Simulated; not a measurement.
# BP (wurtzite): G0W0 against its settings

BP (wurtzite), relaxed with r2SCAN; one-shot G0W0 without spin-orbit coupling. Simulation only: spin-unpolarised, and no claim that this is the phase found in nature.

Space group P6_3mc (No. 186). a = 3.191 Å, b = 3.191 Å, c = 5.295 Å, α = 90.00°, β = 90.00°, γ = 120.00°
```csv
atom,site,symmetry,x,y,z
B,2b,3m.,0.3333,0.6667,0.0004
P,2b,3m.,0.3333,0.6667,0.3746
```

Gaps are read over the mesh points alone. G0W0 here is at a finite number of bands, screening cutoff and k mesh, not at the basis limit.
```json
{"start": "PBE", "potentials": "PAW", "frequency model": "contour deformation", "mesh": "6×6×4", "empty bands": "75", "screening cutoff (eV)": "80", "Kohn-Sham gap (eV)": "1.04", "G0W0 gap (eV)": "1.43", "rough cost": "30 core-seconds"}
{"start": "PBE", "potentials": "PAW", "frequency model": "contour deformation", "mesh": "6×6×4", "empty bands": "175", "screening cutoff (eV)": "140", "Kohn-Sham gap (eV)": "1.04", "G0W0 gap (eV)": "1.62", "rough cost": "2 core-minutes"}
{"start": "PBE", "potentials": "PAW", "frequency model": "contour deformation", "mesh": "6×6×4", "empty bands": "322", "screening cutoff (eV)": "210", "Kohn-Sham gap (eV)": "1.04", "G0W0 gap (eV)": "1.70", "rough cost": "8 core-minutes"}
{"start": "HSE06", "potentials": "PAW", "frequency model": "contour deformation", "mesh": "6×6×4", "empty bands": "175", "screening cutoff (eV)": "140", "Kohn-Sham gap (eV)": "1.70", "G0W0 gap (eV)": "1.90", "rough cost": "3 core-minutes"}
{"start": "LDA", "potentials": "PAW", "frequency model": "contour deformation", "mesh": "6×6×4", "empty bands": "175", "screening cutoff (eV)": "140", "Kohn-Sham gap (eV)": "0.92", "G0W0 gap (eV)": "1.58", "rough cost": "2 core-minutes"}
{"start": "r2SCAN", "potentials": "PAW", "frequency model": "contour deformation", "mesh": "6×6×4", "empty bands": "175", "screening cutoff (eV)": "140", "Kohn-Sham gap (eV)": "1.19", "G0W0 gap (eV)": "1.73", "rough cost": "2.4 core-minutes"}
{"start": "PBE", "potentials": "PAW", "frequency model": "Godby-Needs pole", "mesh": "6×6×4", "empty bands": "175", "screening cutoff (eV)": "140", "Kohn-Sham gap (eV)": "1.04", "G0W0 gap (eV)": "1.58", "rough cost": "2.2 core-minutes"}
{"start": "PBE", "potentials": "PAW", "frequency model": "contour deformation", "mesh": "9×9×4", "empty bands": "75", "screening cutoff (eV)": "80", "Kohn-Sham gap (eV)": "1.04", "G0W0 gap (eV)": "1.44", "rough cost": "2 core-minutes"}
{"start": "PBE", "potentials": "norm-conserving", "frequency model": "contour deformation", "mesh": "6×6×4", "empty bands": "175", "screening cutoff (eV)": "140", "Kohn-Sham gap (eV)": "1.04", "G0W0 gap (eV)": "1.61", "rough cost": "4 core-minutes"}
```

The quasiparticle gap on this mesh is 1.70 eV (Γ to K), against 1.04 eV from PBE: +0.66 eV. Renormalisation factors Z lie between 0.74 and 0.81.

Raising bands and cutoff together moves the gap by +0.19 eV (80 to 140 eV), then +0.08 eV (140 to 210 eV); the last step is still large, so the basis limit isn't reached. Starting from HSE06 (1.70 eV against PBE's 1.04 eV) gives 1.90 eV, +0.28 eV from G0W0@PBE at the same screening cutoff. Starting from LDA (0.92 eV against PBE's 1.04 eV) gives 1.58 eV, -0.04 eV from G0W0@PBE at the same screening cutoff. Starting from r2SCAN (1.19 eV against PBE's 1.04 eV) gives 1.73 eV, +0.11 eV from G0W0@PBE at the same screening cutoff. The Godby-Needs plasmon pole differs from contour deformation by -0.04 eV. A 9×9×4 mesh in place of 6×6×4 changes the opening over PBE by +0.01 eV (the gap on the mesh by +0.01 eV). Norm-conserving potentials (wave cutoff 1116 eV against 420 eV) shift the quasiparticle gap by -0.01 eV and the PBE gap by 0.00 eV. r2SCAN runs take a wave cutoff of 500 eV.

Hardware for the timed runs behind this: 2 threads of Intel Xeon Platinum 8488C (Sapphire Rapids). The hosts were shared with other jobs. The program was a development build.
